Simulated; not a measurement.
The cell is Ga2PN as one 8-atom ordering (Pmn2_1) on the zincblende lattice; cell and atoms were relaxed with r2SCAN. The symmetry is Pmn2_1 (No. 31, orthorhombic); a = 3.516 Å, b = 7.128 Å, c = 4.888 Å in the conventional setting, 15.31 Å³ an atom. Around N lie 4 Ga at 1.96–2.06 Å; around Ga lie 3 N at 1.98–2.06 Å and 1 P at 2.34 Å; around P lie 4 Ga at 2.28–2.34 Å; around Ga lie 1 N at 1.96 Å and 3 P at 2.28–2.34 Å.

```
CELL_PARAMETERS angstrom
3.51585 0.00000 0.00000
0.00000 7.12754 0.00000
0.00000 0.00000 4.88809
ATOMIC_POSITIONS crystal
N 0.00000 0.39817 0.99559
Ga 0.50000 0.40246 0.21345
N 0.50000 0.60183 0.49559
Ga 0.00000 0.59754 0.71345
P 0.00000 0.86281 0.99721
Ga 0.50000 0.83983 0.29374
P 0.50000 0.13719 0.49721
Ga 0.00000 0.16017 0.79374
```

The questions ask for values computed with a plane-wave code on this geometry. These are computed values for a non-magnetic cell that may be hypothetical; none is a measurement.

Given (8×4×6 mesh): With r2SCAN the valence top lies at Y and the conduction bottom at Γ, 0.38 eV higher; the smallest vertical gap, at Γ, is 0.49 eV.

Question: What does PBE give for the gap (8×4×6 mesh)?

Answer: The PBE gap is indirect, 0.05 eV (Y to Γ), below the direct gap of 0.15 eV at Γ. (This is within a few times the smearing of 0.02 eV, so the filling near the edges can be smeared.) The gap differs by -0.33 eV from r2SCAN's.

Question: What does PBE+SOC give for the gap (8×4×6 mesh)?

Answer: PBE+SOC gives an indirect gap of 0.05 eV, from Y to Γ; the least direct gap is 0.15 eV at Γ. (With 0.02 eV of smearing so small a gap leaves both edges partly filled, and it could close between the points sampled.) Spin-orbit coupling itself accounts for 0.00 eV. The gap differs by -0.33 eV from r2SCAN's.

Question: What does HSE06 give for the gap (4×2×4 mesh)?

Answer: HSE06 gives an indirect gap of 0.91 eV, from Y to Γ; the least direct gap is 1.03 eV at Γ. The gap differs by +0.53 eV from r2SCAN's.

Only the levels marked +SOC include spin-orbit coupling.

The meshes of the hybrids are coarse, so their gaps aren't converged to the digits shown.

Gaps under 0.1 eV (PBE, PBE+SOC) can't be told from a closed one: the bands may be in normal order or already inverted, which a gap's size doesn't show.

Time and hardware: 6 timed runs behind this (inputs of 8 atoms) needed 16 to 82 s of wall time each (median 74 s), on 4 threads of Arm Neoverse V2. Of these: PBE band structure, 16 s; r2SCAN single point, 21 s; PBE relaxation, 75 s; HSE06 single point, 75 s; r2SCAN relaxation, 82 s. Launch command: `dft run input.yaml --threads 4 --pin off --max-ram 6451MiB --backend cpu --events-out ev --progress --plain --runs-dir out`. The times give a sense of scale, and aren't a controlled comparison. The hosts were shared, and the program was a development build.
